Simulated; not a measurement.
# YbPd (CsCl type): zero-pressure volume and bulk modulus with rPW86-PBE + rVV10

Aim: take the cell of YbPd (CsCl type) to zero pressure with rPW86-PBE + rVV10, then fit an equation of state.

Computed with an electronic-structure code (DFT rPW86-PBE + rVV10, scalar-relativistic, plane waves, PAW, unless a step's input says otherwise).

1 further run of the same task is left out (it didn't finish).

## Step 1: The system as given

It takes space group Pm-3m (No. 221, cubic). Conventional cell: a = 3.447 Å, b = 3.447 Å, c = 3.447 Å, α = 90.00°, β = 90.00°, γ = 90.00°. Yb (site symmetry m-3m) has 8 Pd at 2.99 Å as nearest neighbours. Pd (site symmetry m-3m) is surrounded by 8 Yb at 2.99 Å.

Structure file:

```xyz
2
Lattice="3.4470 0.0000 0.0000 0.0000 3.4470 0.0000 0.0000 0.0000 3.4470" Properties=species:S:1:pos:R:3 pbc="T T T"
Yb    0.0000    0.0000    0.0000
Pd    1.7235    1.7235    1.7235
```

An earlier run on this cell at PBE gave 3.93 GPa at 20.478 Å³/atom (8×8×8 mesh), metallic. The cell is compressed at this level.

## Step 2: At the given cell

input.yaml

```yaml
crystal:
  lattice:
    - [3.4470001228, 0.0, 0.0]
    - [0.0, 3.4470001228, 0.0]
    - [0.0, 0.0, 3.4470001228]
  atoms:
    - { symbol: Yb, position: [0.0, 0.0, 0.0] }
    - { symbol: Pd, position: [0.5, 0.5, 0.5] }
basis:
  ecutwfc: 420
  ecutrho_ratio: 4
kpoints:
  mp_grid: { grid: [8, 8, 8] }
hamiltonian:
  xc: { exchange: rpw86, correlation: pbe }
  dispersion: rvv10
scf:
  occupations: { method: gaussian, width: 0.05 }
output:
  forces: true
  stress: true
  eigenvalues: true
```

Run with:

```
$ dft run input.yaml --threads 4 --pin off --max-ram 6144MiB --backend cpu --events-out ev --progress --plain --runs-dir out
```

What it wrote, cut to the lines that bear on the results:

```text
Warning: RAYON_NUM_THREADS=4 ignored (pool sized by the plan → 4); use --threads N
[...]
Pseudopotentials: kind: paw
Pseudopotential: Yb, paw, valence charge 24, recommended cutoff 420 eV (normal), Yb.paw
Pseudopotential: Pd, paw, valence charge 18, recommended cutoff 420 eV (normal), Pd.paw
Functional definition: unnamed
[...]
Crystal: 2 atoms, lattice volume = 40.957 Å³
Basis set: ecut = 420 eV, 799 PW (Γ), exchange–correlation on 48×48×48 points (8 copies of the dense FFT grid, shifted against one another)
Bands: 26, of which v1, the nominal top of the filled ones, is band 21 counted from 1 (20 counted from 0)
Symmetry: 48 space group operations
Space group: Pm-3m (ITA 221), of the structure as read, at distance tolerance 3.4e-5 Å
k-points: 35 of 512
[...]
rVV10 density: all electrons in the spheres
[...]
SCF iter   1: F=—  HF=-20872.493296 eV  |F-HF|=—  |Δ(HF+E_count)|=         —  Δρ=2.72e-2  dr2=2.42e-1  ethr=1.77e-3  ⟨swp⟩=5.8  Hψ=4104  notcnv=0
[...]
SCF iter   8: F=-20872.466261 eV  HF=-20872.466261 eV  |F-HF|=1.05e-8  |Δ(HF+E_count)|=   1.78e-8  Δρ=5.95e-6  dr2=1.56e-8  ethr=2.38e-10  ⟨swp⟩=9.0  Hψ=4661  notcnv=0
the search or the solves at the SCF's close seem to have found levels that the self-consistency loop had missed (the run counts 2). By its estimate they hold under 1e-12 electrons; where the run keeps them, the occupations were computed again with them
[...]
SCF converged after 8 iterations
Free energy (F): -20872.466261 eV
[...]
E sigma→0 (E₀):  -20872.461877 eV
Entropy (-TS):   -0.008768 eV (-4.384 meV/atom)
Fermi energy:    16.783649 eV
[...]
--- Forces (eV/Å), atoms counted from 1 ---
  atom   1  Yb    -0.00000000     0.00000000     0.00000000
  atom   2  Pd     0.00000000    -0.00000000     0.00000000
[...]
--- Stress (GPa, compression-positive) ---
        4.283386       0.000000       0.000000
        0.000000       4.283386       0.000000
        0.000000       0.000000       4.283386
  P = ⅓ Tr σ = 4.2834 GPa (42.834 kbar)
--- Band table (eV; the first three rows and the last of 35) ---
  k-point 0: bands = ["-67.5980", "-34.2441", "-33.2687", "-33.2687", "-33.2687", "-6.4931", "-6.4931", "-6.4931", "10.6090", "12.8917", "12.8917", "14.4436", "14.4436", "14.4436", "16.5819", "16.5819", "16.5819", "16.6029", "16.6029", "16.6029", "16.6355", "19.5384", "19.5384", [...]
[...]
```

Run time: 1 s. Hardware: 4 threads of Arm Neoverse V2, shared host; peak memory 0.37 GiB.

Read off: volume 20.478 Å³/atom, pressure 4.28 GPa, a metal on this mesh.

## Step 3: Stepping to 21.063 Å³/atom

input.yaml, as its differences from that of step 2:

```diff
@@ -2,5 +2,5 @@
   lattice:
-    - [3.4470001228, 0.0, 0.0]
-    - [0.0, 3.4470001228, 0.0]
-    - [0.0, 0.0, 3.4470001228]
+    - [3.479503411, 0.0, 0.0]
+    - [0.0, 3.479503411, 0.0]
+    - [0.0, 0.0, 3.479503411]
   atoms:
```

Run with:

```
$ dft run input.yaml --threads 4 --pin off --max-ram 6144MiB --backend cpu --events-out ev --progress --plain --runs-dir out
```

What it wrote, cut to the lines that bear on the results:

```text
Warning: RAYON_NUM_THREADS=4 ignored (pool sized by the plan → 4); use --threads N
[...]
[... 4 set-up lines as earlier in the session ...]
[...]
Crystal: 2 atoms, lattice volume = 42.126 Å³
Basis set: ecut = 420 eV, 799 PW (Γ), exchange–correlation on 48×48×48 points (8 copies of the dense FFT grid, shifted against one another)
Bands: 26, of which v1, the nominal top of the filled ones, is band 21 counted from 1 (20 counted from 0)
[... 1 set-up line as earlier in the session ...]
Space group: Pm-3m (ITA 221), of the structure as read, at distance tolerance 3.5e-5 Å
k-points: 35 of 512
[...]
rVV10 density: all electrons in the spheres
[...]
SCF iter   1: F=—  HF=-20872.514903 eV  |F-HF|=—  |Δ(HF+E_count)|=         —  Δρ=2.65e-2  dr2=2.37e-1  ethr=1.77e-3  ⟨swp⟩=5.9  Hψ=4194  notcnv=0
[...]
SCF iter   8: F=-20872.488480 eV  HF=-20872.488480 eV  |F-HF|=1.46e-8  |Δ(HF+E_count)|=   5.41e-8  Δρ=9.39e-6  dr2=2.71e-8  ethr=2.38e-10  ⟨swp⟩=9.2  Hψ=4691  notcnv=0
[...]
SCF converged after 8 iterations
Free energy (F): -20872.488480 eV
[...]
E sigma→0 (E₀):  -20872.483655 eV
Entropy (-TS):   -0.009649 eV (-4.825 meV/atom)
Fermi energy:    16.218048 eV
[...]
--- Forces (eV/Å), atoms counted from 1 ---
  atom   1  Yb     0.00000000    -0.00000000    -0.00000000
  atom   2  Pd     0.00000000    -0.00000000     0.00000000
[...]
--- Stress (GPa, compression-positive) ---
        1.859096       0.000000       0.000000
        0.000000       1.859096       0.000000
        0.000000       0.000000       1.859096
  P = ⅓ Tr σ = 1.8591 GPa (18.591 kbar)
--- Band table (eV; the first three rows and the last of 35) ---
[... band rows left out ...]
[...]
```

Wall time 0.93 s (4 threads of Arm Neoverse V2, shared host); peak memory 0.36 GiB.

In short: volume 21.063 Å³/atom, pressure 1.86 GPa, metallic.

## Step 4: Stepping to 21.581 Å³/atom

input.yaml, as its differences from that of step 3:

```diff
@@ -2,5 +2,5 @@
   lattice:
-    - [3.479503411, 0.0, 0.0]
-    - [0.0, 3.479503411, 0.0]
-    - [0.0, 0.0, 3.479503411]
+    - [3.5078025631, 0.0, 0.0]
+    - [0.0, 3.5078025631, 0.0]
+    - [0.0, 0.0, 3.5078025631]
   atoms:
```

Run with:

```
$ dft run input.yaml --threads 4 --pin off --max-ram 6144MiB --backend cpu --events-out ev --progress --plain --runs-dir out
```

What it wrote, cut to the lines that bear on the results:

```text
Warning: RAYON_NUM_THREADS=4 ignored (pool sized by the plan → 4); use --threads N
[...]
[... 4 set-up lines as earlier in the session ...]
[...]
Crystal: 2 atoms, lattice volume = 43.162 Å³
Basis set: ecut = 420 eV, 847 PW (Γ), exchange–correlation on 48×48×48 points (8 copies of the dense FFT grid, shifted against one another)
Bands: 26, of which v1, the nominal top of the filled ones, is band 21 counted from 1 (20 counted from 0)
[... 2 set-up lines as earlier in the session ...]
k-points: 35 of 512
[...]
rVV10 density: all electrons in the spheres
[...]
SCF iter   1: F=—  HF=-20872.521183 eV  |F-HF|=—  |Δ(HF+E_count)|=         —  Δρ=2.60e-2  dr2=2.34e-1  ethr=1.77e-3  ⟨swp⟩=5.8  Hψ=4142  notcnv=0
[...]
SCF iter   8: F=-20872.494338 eV  HF=-20872.494338 eV  |F-HF|=1.12e-8  |Δ(HF+E_count)|=   5.35e-8  Δρ=9.66e-6  dr2=3.49e-8  ethr=2.38e-10  ⟨swp⟩=8.0  Hψ=5225  notcnv=0
[...]
SCF converged after 8 iterations
Free energy (F): -20872.494338 eV
[...]
E sigma→0 (E₀):  -20872.489246 eV
Entropy (-TS):   -0.010184 eV (-5.092 meV/atom)
Fermi energy:    15.742322 eV
[...]
--- Forces (eV/Å), atoms counted from 1 ---
  atom   1  Yb    -0.00000000     0.00000000     0.00000000
  atom   2  Pd     0.00000000     0.00000000     0.00000000
[...]
--- Stress (GPa, compression-positive) ---
       -0.011504      -0.000000       0.000000
       -0.000000      -0.011504       0.000000
        0.000000       0.000000      -0.011504
  P = ⅓ Tr σ = -0.0115 GPa (-0.115 kbar)
--- Band table (eV; the first three rows and the last of 35) ---
[... band rows left out ...]
[...]
```

Run time: 0.94 s. Hardware: 4 threads of Arm Neoverse V2, shared host; peak memory 0.37 GiB.

Read off: volume 21.581 Å³/atom, pressure -0.01 GPa, no gap.

## Step 5: Volume × 0.98 of the new zero

input.yaml, as its differences from that of step 4:

```diff
@@ -2,5 +2,5 @@
   lattice:
-    - [3.5078025631, 0.0, 0.0]
-    - [0.0, 3.5078025631, 0.0]
-    - [0.0, 0.0, 3.5078025631]
+    - [3.4842595547, 0.0, 0.0]
+    - [0.0, 3.4842595547, 0.0]
+    - [0.0, 0.0, 3.4842595547]
   atoms:
```

Run with:

```
$ dft run input.yaml --threads 4 --pin off --max-ram 6144MiB --backend cpu --events-out ev --progress --plain --runs-dir out
```

What it wrote, cut to the lines that bear on the results:

```text
Warning: RAYON_NUM_THREADS=4 ignored (pool sized by the plan → 4); use --threads N
[...]
[... 4 set-up lines as earlier in the session ...]
[...]
Crystal: 2 atoms, lattice volume = 42.299 Å³
Basis set: ecut = 420 eV, 799 PW (Γ), exchange–correlation on 48×48×48 points (8 copies of the dense FFT grid, shifted against one another)
Bands: 26, of which v1, the nominal top of the filled ones, is band 21 counted from 1 (20 counted from 0)
[... 2 set-up lines as earlier in the session ...]
k-points: 35 of 512
[...]
rVV10 density: all electrons in the spheres
[...]
SCF iter   1: F=—  HF=-20872.516600 eV  |F-HF|=—  |Δ(HF+E_count)|=         —  Δρ=2.64e-2  dr2=2.36e-1  ethr=1.77e-3  ⟨swp⟩=5.9  Hψ=4172  notcnv=0
[...]
SCF iter   8: F=-20872.490324 eV  HF=-20872.490324 eV  |F-HF|=2.06e-8  |Δ(HF+E_count)|=   6.56e-8  Δρ=1.07e-5  dr2=3.51e-8  ethr=2.38e-10  ⟨swp⟩=9.3  Hψ=4748  notcnv=0
[...]
SCF converged after 8 iterations
Free energy (F): -20872.490324 eV
[...]
E sigma→0 (E₀):  -20872.485449 eV
Entropy (-TS):   -0.009749 eV (-4.875 meV/atom)
Fermi energy:    16.137084 eV
[...]
--- Forces (eV/Å), atoms counted from 1 ---
  atom   1  Yb    -0.00000000     0.00000000     0.00000000
  atom   2  Pd     0.00000000    -0.00000000     0.00000000
[...]
--- Stress (GPa, compression-positive) ---
        1.529810       0.000000       0.000000
        0.000000       1.529810       0.000000
        0.000000       0.000000       1.529810
  P = ⅓ Tr σ = 1.5298 GPa (15.298 kbar)
--- Band table (eV; the first three rows and the last of 35) ---
[... band rows left out ...]
[...]
```

Run time: 0.9 s. Hardware: 4 threads of Arm Neoverse V2, shared host; peak memory 0.36 GiB.

Read off: volume 21.150 Å³/atom, pressure 1.53 GPa, no gap.

## Step 6: Volume × 1.02 of the new zero

input.yaml, as its differences from that of step 5:

```diff
@@ -2,5 +2,5 @@
   lattice:
-    - [3.4842595547, 0.0, 0.0]
-    - [0.0, 3.4842595547, 0.0]
-    - [0.0, 0.0, 3.4842595547]
+    - [3.5310337207, 0.0, 0.0]
+    - [0.0, 3.5310337207, 0.0]
+    - [0.0, 0.0, 3.5310337207]
   atoms:
```

Run with:

```
$ dft run input.yaml --threads 4 --pin off --max-ram 6144MiB --backend cpu --events-out ev --progress --plain --runs-dir out
```

What it wrote, cut to the lines that bear on the results:

```text
Warning: RAYON_NUM_THREADS=4 ignored (pool sized by the plan → 4); use --threads N
[...]
[... 4 set-up lines as earlier in the session ...]
[...]
Crystal: 2 atoms, lattice volume = 44.026 Å³
Basis set: ecut = 420 eV, 847 PW (Γ), exchange–correlation on 48×48×48 points (8 copies of the dense FFT grid, shifted against one another)
Bands: 26, of which v1, the nominal top of the filled ones, is band 21 counted from 1 (20 counted from 0)
[... 2 set-up lines as earlier in the session ...]
k-points: 35 of 512
[...]
rVV10 density: all electrons in the spheres
[...]
SCF iter   1: F=—  HF=-20872.516646 eV  |F-HF|=—  |Δ(HF+E_count)|=         —  Δρ=2.56e-2  dr2=2.33e-1  ethr=1.77e-3  ⟨swp⟩=5.9  Hψ=4143  notcnv=0
[...]
SCF iter   8: F=-20872.490498 eV  HF=-20872.490498 eV  |F-HF|=3.62e-8  |Δ(HF+E_count)|=   4.44e-9  Δρ=1.00e-5  dr2=6.04e-8  ethr=2.38e-10  ⟨swp⟩=9.4  Hψ=4683  notcnv=0
[...]
SCF converged after 8 iterations
Free energy (F): -20872.490498 eV
[...]
E sigma→0 (E₀):  -20872.485187 eV
Entropy (-TS):   -0.010622 eV (-5.311 meV/atom)
Fermi energy:    15.362459 eV
[...]
--- Forces (eV/Å), atoms counted from 1 ---
  atom   1  Yb    -0.00000000     0.00000000     0.00000000
  atom   2  Pd     0.00000000    -0.00000000    -0.00000000
[...]
--- Stress (GPa, compression-positive) ---
       -1.395439       0.000000       0.000000
        0.000000      -1.395439       0.000000
        0.000000       0.000000      -1.395439
  P = ⅓ Tr σ = -1.3954 GPa (-13.954 kbar)
--- Band table (eV; the first three rows and the last of 35) ---
[... band rows left out ...]
[...]
```

Run time: 0.92 s. Hardware: 4 threads of Arm Neoverse V2, shared host; peak memory 0.37 GiB.

Result: volume 22.013 Å³/atom, pressure -1.40 GPa, no gap.

## Step 7: Volume × 0.96 of the new zero

input.yaml, as its differences from that of step 6:

```diff
@@ -2,5 +2,5 @@
   lattice:
-    - [3.5310337207, 0.0, 0.0]
-    - [0.0, 3.5310337207, 0.0]
-    - [0.0, 0.0, 3.5310337207]
+    - [3.4603940142, 0.0, 0.0]
+    - [0.0, 3.4603940142, 0.0]
+    - [0.0, 0.0, 3.4603940142]
   atoms:
```

Run with:

```
$ dft run input.yaml --threads 4 --pin off --max-ram 6144MiB --backend cpu --events-out ev --progress --plain --runs-dir out
```

What it wrote, cut to the lines that bear on the results:

```text
Warning: RAYON_NUM_THREADS=4 ignored (pool sized by the plan → 4); use --threads N
[...]
[... 4 set-up lines as earlier in the session ...]
[...]
Crystal: 2 atoms, lattice volume = 41.436 Å³
Basis set: ecut = 420 eV, 799 PW (Γ), exchange–correlation on 48×48×48 points (8 copies of the dense FFT grid, shifted against one another)
Bands: 26, of which v1, the nominal top of the filled ones, is band 21 counted from 1 (20 counted from 0)
[... 2 set-up lines as earlier in the session ...]
k-points: 35 of 512
[...]
rVV10 density: all electrons in the spheres
[...]
SCF iter   1: F=—  HF=-20872.504141 eV  |F-HF|=—  |Δ(HF+E_count)|=         —  Δρ=2.70e-2  dr2=2.40e-1  ethr=1.77e-3  ⟨swp⟩=5.8  Hψ=4107  notcnv=0
[...]
SCF iter   8: F=-20872.477509 eV  HF=-20872.477509 eV  |F-HF|=7.76e-9  |Δ(HF+E_count)|=   1.07e-8  Δρ=7.83e-6  dr2=2.11e-8  ethr=2.38e-10  ⟨swp⟩=9.3  Hψ=4634  notcnv=0
[...]
SCF converged after 8 iterations
Free energy (F): -20872.477509 eV
[...]
E sigma→0 (E₀):  -20872.472921 eV
Entropy (-TS):   -0.009175 eV (-4.588 meV/atom)
Fermi energy:    16.547839 eV
[...]
--- Forces (eV/Å), atoms counted from 1 ---
  atom   1  Yb    -0.00000000    -0.00000000    -0.00000000
  atom   2  Pd     0.00000000     0.00000000     0.00000000
[...]
--- Stress (GPa, compression-positive) ---
        3.245287       0.000000       0.000000
        0.000000       3.245287       0.000000
        0.000000       0.000000       3.245287
  P = ⅓ Tr σ = 3.2453 GPa (32.453 kbar)
--- Band table (eV; the first three rows and the last of 35) ---
[... band rows left out ...]
[...]
```

Wall time 0.89 s (4 threads of Arm Neoverse V2, shared host); peak memory 0.36 GiB.

This gives: volume 20.718 Å³/atom, pressure 3.25 GPa, a metal on this mesh.

## Step 8: Volume × 1.04 of the new zero

input.yaml, as its differences from that of step 7:

```diff
@@ -2,5 +2,5 @@
   lattice:
-    - [3.4603940142, 0.0, 0.0]
-    - [0.0, 3.4603940142, 0.0]
-    - [0.0, 0.0, 3.4603940142]
+    - [3.5539631535, 0.0, 0.0]
+    - [0.0, 3.5539631535, 0.0]
+    - [0.0, 0.0, 3.5539631535]
   atoms:
```

Run with:

```
$ dft run input.yaml --threads 4 --pin off --max-ram 6144MiB --backend cpu --events-out ev --progress --plain --runs-dir out
```

What it wrote, cut to the lines that bear on the results:

```text
Warning: RAYON_NUM_THREADS=4 ignored (pool sized by the plan → 4); use --threads N
[...]
[... 4 set-up lines as earlier in the session ...]
[...]
Crystal: 2 atoms, lattice volume = 44.889 Å³
Basis set: ecut = 420 eV, 895 PW (Γ), exchange–correlation on 48×48×48 points (8 copies of the dense FFT grid, shifted against one another)
Bands: 26, of which v1, the nominal top of the filled ones, is band 21 counted from 1 (20 counted from 0)
[... 1 set-up line as earlier in the session ...]
Space group: Pm-3m (ITA 221), of the structure as read, at distance tolerance 3.6e-5 Å
k-points: 35 of 512
[...]
rVV10 density: all electrons in the spheres
[...]
SCF iter   1: F=—  HF=-20872.506580 eV  |F-HF|=—  |Δ(HF+E_count)|=         —  Δρ=2.52e-2  dr2=2.31e-1  ethr=1.77e-3  ⟨swp⟩=5.9  Hψ=4032  notcnv=0
[...]
SCF iter   8: F=-20872.479607 eV  HF=-20872.479607 eV  |F-HF|=2.56e-8  |Δ(HF+E_count)|=   1.65e-9  Δρ=9.35e-6  dr2=6.27e-8  ethr=2.38e-10  ⟨swp⟩=9.3  Hψ=4687  notcnv=0
[...]
SCF converged after 8 iterations
Free energy (F): -20872.479607 eV
[...]
E sigma→0 (E₀):  -20872.474068 eV
Entropy (-TS):   -0.011079 eV (-5.540 meV/atom)
Fermi energy:    15.000156 eV
[...]
--- Forces (eV/Å), atoms counted from 1 ---
  atom   1  Yb    -0.00000000     0.00000000    -0.00000000
  atom   2  Pd     0.00000000    -0.00000000    -0.00000000
[...]
--- Stress (GPa, compression-positive) ---
       -2.614366       0.000000       0.000000
        0.000000      -2.614366       0.000000
        0.000000       0.000000      -2.614366
  P = ⅓ Tr σ = -2.6144 GPa (-26.144 kbar)
--- Band table (eV; the first three rows and the last of 35) ---
[... band rows left out ...]
[...]
```

Run time: 0.92 s. Hardware: 4 threads of Arm Neoverse V2, shared host; peak memory 0.37 GiB.

Result: volume 22.444 Å³/atom, pressure -2.61 GPa, no gap.

## Step 9: Energy and pressure against volume

Energies have the smearing extrapolated to zero and count from the lowest point.

| volume (Å³/atom) | energy (meV/atom) | pressure (GPa) |
| --- | --- | --- |
| 20.718 | 8.16 | 3.25 |
| 21.150 | 1.90 | 1.53 |
| 21.581 | 0.00 | -0.01 |
| 22.013 | 2.03 | -1.40 |
| 22.444 | 7.59 | -2.61 |

volume (Å³/atom), energy (meV/atom) and a bar:
```
    20.72        8.2 ##############################
    21.15        1.9 #######
    21.58        0.0 
    22.01        2.0 #######
    22.44        7.6 ############################
```

## Step 10: Outcome

| quantity | value |
| --- | --- |
| V0 | 21.566 Å³/atom |
| B0 | 73 GPa |
| gap on the mesh | none (metal) |
| time in all | 6.5 s |

rPW86-PBE + rVV10 puts the minimum at 21.57 Å³/atom, +5.3 % from the cell given, which stood at 3.9 GPa under PBE, with a bulk modulus of 73 GPa. The PAW datasets were made for PBE. Spin polarisation wasn't allowed in this run. No U acts on the 4f shell, so its levels can lie too near the Fermi level. Spin–orbit coupling is left out, though the cell holds Yb; it splits the 4f levels.
